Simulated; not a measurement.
The computed numbers are results of PBEsol, scalar-relativistic (no spin polarisation) in a plane-wave PAW code at 420 eV, 8×8×8 k-mesh, Gaussian smearing of 0.05 eV. The datasets are the program's generated set soft_2.

The calculation on XAs, where X is one element, gave:

```
Space group                                           : F-43m (No. 216)
Conventional cell                                     : a = 6.391 Å, b = 6.391 Å, c = 6.391 Å, α = 90.00°, β = 90.00°, γ = 90.00°
Volume                                                : 32.64 Å³/atom
Band gap                                              : 1.48 eV
Smallest direct gap                                   : 1.48 eV
Formation energy from the elements (0 K, uncorrected) : -0.96 eV/atom
Bulk modulus (Birch–Murnaghan)                        : 53 GPa
Pressure derivative B0′                               : 3.8
Shear modulus (Hill)                                  : 5.2 GPa
Young's modulus                                       : 15.2 GPa
Poisson's ratio                                       : 0.45
Elastically stable                                    : yes
```

Sites: X on 4a, As on 4d.

Which element is X?
A. Y
B. Sr
C. Nb
D. Rb

A. X is Y, so the compound is YAs.

The start was a prototype's sites filled with these elements. The Crystallography Open Database lists the compound in space group Fm-3m (rock salt), so this is a trial structure.

Kohn–Sham gaps of semilocal functionals lie under measured ones, often by a third or more.

Wall time of the runs with 2 atoms in the input, where recorded: PBEsol single point (5 runs), 1.4 to 8 s each; PBEsol elastic-constant run, 36 s. They ran on 4 threads (processor not recorded). The times give a sense of scale, and aren't a controlled comparison. The program was a development build.
